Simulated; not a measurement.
# CuS, blende type, relaxed

Wanted: the geometry at rest of CuS, blende type (a structure type of another compound, with these elements put in), relaxing the atoms in a fixed cell, and its electronic structure there.

Program: an electronic-structure code. Level of theory: DFT, r2SCAN, collinear spin, plane waves, PAW. These are calculated values, not measurements.

It takes space group F-43m (No. 216, cubic). The conventional cell has a = 5.559 Å, b = 5.559 Å, c = 5.559 Å, α = 90.00°, β = 90.00°, γ = 90.00°. Cu (site symmetry -43m) has 4 S at 2.41 Å as nearest neighbours. S (site symmetry -43m) has 4 Cu at 2.41 Å as nearest neighbours.

In its conventional cell, by symmetry (the run takes the cell typed in the input):

```cif
data_structure
_symmetry_space_group_name_H-M 'F-43m'
_symmetry_Int_Tables_number 216
_cell_length_a 5.5593
_cell_length_b 5.5593
_cell_length_c 5.5593
_cell_angle_alpha 90.000
_cell_angle_beta 90.000
_cell_angle_gamma 90.000
_cell_volume 171.82
loop_
_atom_site_label
_atom_site_type_symbol
_atom_site_symmetry_multiplicity
_atom_site_Wyckoff_symbol
_atom_site_fract_x
_atom_site_fract_y
_atom_site_fract_z
_atom_site_occupancy
Cu1 Cu 4 a 0.00000 0.00000 0.00000 1
S1 S 4 c 0.75000 0.75000 0.25000 1
```

The first density is read from a saved solution for the starting cell.

The structure above is the start of the run; the results belong to its end.

```
                                                 quantity                value
                                                    moves                    0
                                            energy gained         0.0 meV/atom
                                             largest move               0.00 Å
                     space group (0.01 Å), before / after        F-43m / F-43m
                          pressure left in the fixed cell            -12.1 GPa
                                                character                metal
density of states, mean within 0.25 eV of the Fermi level  4.6 per eV per cell
                                            Bader charges  Cu +0.70, S -0.70 e
                                                  moments                 none
```

**Reading.** In the fixed cell the atoms end where they began within the cell. The fixed cell still holds a mean pressure of -12.1 GPa, so it would shrink if let free. With 8 symmetry operations imposed, the end may be a saddle point towards distortions that break them. Bands cross the Fermi level: a metal; within 0.25 eV of the Fermi level the density of states averages 4.6 per eV per cell, mostly S p (57 %) and Cu d (39 %). Cu loses most charge (+0.70 e on average) and S gains most (-0.70 e). The spin density vanishes in this state.

Caveats: the SCF threshold is loose for a stress.

Q: Write an input and a launch command for the first run that leads to these results.

A: The one that was run. It is one of several that fit.

The input, input.yaml:

```yaml
crystal:
  lattice:
    - [2.77966358, 2.77966358, 0.0]
    - [-2.77966358, 2.77966358, 0.0]
    - [0.0, 0.0, 5.55932717]
  atoms:
    - { symbol: Cu, position: [0.0, 0.0, 0.0], spin: 1.0 }
    - { symbol: Cu, position: [0.5, 0.5, 0.5], spin: -1.0 }
    - { symbol: S, position: [0.5, 0.0, 0.25] }
    - { symbol: S, position: [0.0, 0.5, 0.75] }
kpoints:
  mp_grid: { grid: [6, 6, 4], shift: [0, 0, 0] }
magnetization:
  spin_polarized: true
scf:
  occupations: { method: fermi_dirac }
  lower_state_search: "off"
hamiltonian:
  pseudopotentials: { kind: paw }
  xc: r2scan
basis:
  ecutwfc: 500
  fft_grid_basis: typed
relax:
  max_steps: 40
  f_tol: 0.03
output:
  forces: true
  stress: true
  eigenvalues: true
  bader: true
  populations: true
  elf: true
  write_potential: true
  volumetric_format: npy
  dos:
    e_range: [-12, 8]
    de: 0.05
    projected: { site_lists: { Cu: [Cu], S: [S] } }
checkpoint:
  read: saved_state
```

Launch:

```
$ dft run input.yaml --threads 2 --pin off --max-ram 4096MiB --backend cpu --events-out ev --progress --plain --runs-dir out
```

The run behind this (4 atoms in its input) took 73 s of wall time on 2 threads of Arm Neoverse V2, with a peak memory of 0.63 GiB. The host was shared, so the time is rough. The program was a development build.
